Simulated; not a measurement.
Hf3O: a bulk modulus from differences

It was reached by relaxing an invented guess, and it needn't be the stable form of this composition.

Computed with an electronic-structure code, DFT PBE, scalar-relativistic, plane waves, PAW. Plane waves to 420 eV, a 6×6×6 mesh through Γ for the 8-atom cell and 0.10 eV Gaussian smearing; no spin polarisation.

```
Hf O
1.0
     2.79837    1.61564    5.13380
    -2.79837    1.61564    5.13380
     0.00000   -3.23129    5.13380
Hf O
6 2
Cartesian
  -0.9121 -1.6156 6.4173
  1.8553 0.0179 6.4173
  -0.9431 1.5978 6.4173
  0.9121 1.6156 8.9842
  -1.8553 -0.0179 8.9842
  0.9431 -1.5978 8.9842
  0.0000 0.0000 7.7007
  0.0000 0.0000 0.0000
```

The cell was set to several volumes, with shape and atoms relaxed at each where symmetry leaves them free. Pressure is positive in compression, and energies count from the lowest row. No row has a gap on its mesh.

```tsv
row	V (Å³/atom)	P (GPa)	ΔE (meV/atom)
1	15.319	24.24	142.2
2	15.841	?	?
3	16.364	10.32	31.9
4	16.886	4.77	7.5
5	17.408	-0.01	0.0
6	17.930	-4.11	6.9
7	18.453	-7.64	26.3
8	19.149	-11.58	68.4
```

Question: Find B = −V·ΔP/ΔV from rows 4 and 6 and from rows 1 and 3, and from the two its slope B′ and its value B0 at zero pressure.

Answer: Rows 4 and 6 give −(16.886 + 17.930)/2 × (-4.11 − (4.77))/(17.930 − 16.886) = 148.1 GPa at a mean pressure of 0.33 GPa. Rows 1 and 3 give −(15.319 + 16.364)/2 × (10.32 − (24.24))/(16.364 − 15.319) = 211.0 GPa at a mean pressure of 17.28 GPa. So B′ = (211.0 − 148.1)/(17.28 − (0.33)) = 3.71 and B0 = 148.1 − 3.71 × (0.33) = 146.9 GPa. A third-order Birch–Murnaghan fit to all the energies gives B0 = 147.4 GPa and B′ = 4.0.

Question: Estimate the pressure and energy of row 2.

Answer: From row 5, V0 = 17.408 × (1 + (-0.01)/146.9) = 17.407 Å³/atom. Murnaghan's form P = (B0/B′)·[(V0/V)^B′ − 1] gives (146.9/3.71) × [(17.407/15.841)^3.71 − 1] = 16.58 GPa; the computed pressure is 16.76 GPa, so the estimate is off by -0.18 GPa. The work of compression from row 3, with the mean of the two pressures, gives ΔE = 31.9 + (16.58 + 10.32)/2 × (16.364 − 15.841)/160.2 × 1000 = 75.8 meV/atom (1 eV/Å³ = 160.2 GPa); the computed value is 75.7 meV/atom.

These runs have no spin–orbit coupling, which can matter for Hf. All volumes keep the k mesh of the relaxed cell. A structure relaxed within its symmetry needn't be a true minimum.

Wall time of the runs with 8 atoms in the input, where recorded: PBE cell relaxation (2 runs), 29 s to 3.1 min each; PBE fixed-volume relaxation (7 runs), 2 to 2.5 min each. They ran on one thread of Arm Neoverse V2. Launch command: `dft run input.yaml --threads 1 --pin off --max-ram 2560MiB --backend cpu --events-out ev --progress --plain --runs-dir out`. Each time covers all that its run computed. The hosts were shared with other jobs. The program was a development build.
